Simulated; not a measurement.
All numbers below come from an electronic-structure code, DFT PBE, scalar-relativistic, plane waves, PAW. All cells share a 420 eV cutoff and Γ-centred k meshes spaced at most about 0.3 Å⁻¹ (about 0.25 or finer for metals, 2π included). Cells run with spin keep no moment; the others have no spin polarisation.

Each guess is relaxed in cell and atoms at zero pressure, on a coarse mesh first where it starts far from rest and then on a converged one. The steps can't lower the symmetry of the start, but it can rise. Energies are static (0 K, no zero-point motion).

Two unrelaxed guesses for Sc2SbP3:

A.

```
CELL_PARAMETERS angstrom
4.21761 0.00000 0.00000
-2.10881 3.65256 0.00000
0.00000 0.00000 7.88302
ATOMIC_POSITIONS crystal
Sc 0.66667 0.33333 0.23545
Sc 0.66667 0.33333 0.76455
Sb 0.00000 0.00000 0.00000
P 0.00000 0.00000 0.50000
P 0.33333 0.66667 0.00000
P 0.33333 0.66667 0.50000
```

B.

```
CELL_PARAMETERS angstrom
5.82177 0.00000 0.00000
-2.91089 5.04180 0.00000
0.00000 0.00000 4.62975
ATOMIC_POSITIONS crystal
Sc 0.33333 0.66667 0.00000
Sc 0.66667 0.33333 0.00000
Sb 0.00000 0.00000 0.50000
P 0.33333 0.66667 0.50000
P 0.66667 0.33333 0.50000
P 0.00000 0.00000 0.00000
```

**Question.** Which guess leads to the lower structure, and by how much?

**Answer.** A ends lower, by 118 meV/atom. A: P-6m2 at 20.2 Å³/atom → P-6m2 at 19.7 Å³/atom; B: P6/mmm at 22.6 Å³/atom → P6/mmm at 19.8 Å³/atom. Counting P atoms around Sb and Sc (those within 1.25 times the shortest such distance or 1.15 times the sum of covalent radii; a plus sign parts nearer from farther groups), the end of A has Sc 6+3, Sb 3 and the end of B has Sc 5, Sb 8. End of A. Conventional cell: a = 4.387 Å, c = 7.090 Å. Around Sc lie 6 P at 2.96 Å, 1 Sc at 3.05 Å, 3 P at 3.24 Å and 3 Sb at 3.24 Å; Sb has 3 P at 2.53 Å and 6 Sc at 3.24 Å; around P on its first site lie 3 P at 2.53 Å and 6 Sc at 2.96 Å; 2 more sites not described. End of B. Conventional cell: a = 5.043 Å, c = 5.397 Å. Sc has 2 P at 2.70 Å, 3 Sc at 2.91 Å and 3 P at 2.91 Å; Sb has 2 P at 2.70 Å and 6 P at 2.91 Å; P on a site of symmetry -6m2 is surrounded by 2 Sc at 2.70 Å, 3 P at 2.91 Å and 3 Sb at 2.91 Å; 1 more site not described.

Ends held by symmetry can be saddle points. Neither end is the lowest form computed: that has space group P-4m2 (No. 115) and lies 0.38 eV/atom below the better end. These runs have no spin–orbit coupling, which can matter for Sb. Some candidate types were left out of the draw beforehand, so a known form may be missing.
